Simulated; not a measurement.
## (001) slabs of rocksalt AgCl: levels below vacuum by thickness and ending

Calculated with an electronic-structure code (density functional theory, PAW, plane waves); no spin–orbit coupling unless a column names it. Both faces alike, 1×1 cell, over 10 Å of vacuum, atoms relaxed with PBEsol at the bulk lattice; levels by HSE06 on a 4×4×1 mesh. Either level can be a surface state, most often on bare faces.

| ending | thickness as cut (Å) | top filled level below vacuum (eV) | lowest empty level below vacuum (eV) | gap (eV) | PBEsol gap (eV) |
| --- | --- | --- | --- | --- | --- |
| bare | 8.2 | 6.23 | 3.67 | 2.57 | 0.93 |
| bare | 13.6 | 6.21 | 3.72 | 2.49 | 0.85 |
| bare | 24.5 | 6.14 | 3.71 | 2.43 | 0.78 |

Q: Estimate the row for the slab of 19.1 Å, ending bare.

A: The run gave: ending bare; thickness as cut (Å) 19.1; top filled level below vacuum (eV) 6.16; lowest empty level below vacuum (eV) 3.72; gap (eV) 2.45; PBEsol gap (eV) 0.80.

The gap narrows steadily with thickness in all four slabs, from 2.57 to 2.43 eV, and PBEsol follows the same course at much smaller values. The two edges contribute differently: the lowest empty level deepens only between the two thinnest slabs and then stays almost level, while the top filled level keeps rising, from 6.23 to 6.14 eV below vacuum.

In AgCl the upper valence band is an antibonding mixture of Ag 4d and Cl 3p, whereas the conduction-band minimum is a dispersive, largely Ag 5s state. Simple confinement should therefore move the empty level most. Its near-constancy suggests that this level is held near the surface rather than spread through the slab.

Even the widest gap lies below the measured indirect gap of bulk AgCl, although confinement should widen it. Probable causes are too little exact exchange in HSE06 for a weakly screening ionic halide, and surface levels inside the bulk gap. The flattening with thickness thus indicates convergence of the slab, not agreement with the real crystal.

Run times: 9 timed runs behind this (inputs of 8 to 20 atoms) needed 2.7 to 32 s of wall time each (median 6.8 s), on one NVIDIA GB200 or GB300 GPU, with 8 threads of Arm Neoverse V2. For example: PBEsol relaxation (4 runs), 2.8 to 7.4 s each; HSE06 single point (4 runs), 5.6 to 32 s each. Launch command of the longest: `dft run in.yaml --threads 8 --pin off --max-ram 118750MiB --runs-dir r --events-out ev --progress --plain --backend cuda --devices 0,`. This isn't a like-for-like benchmark. The hosts were shared, so the times are rough. The program was a development build.
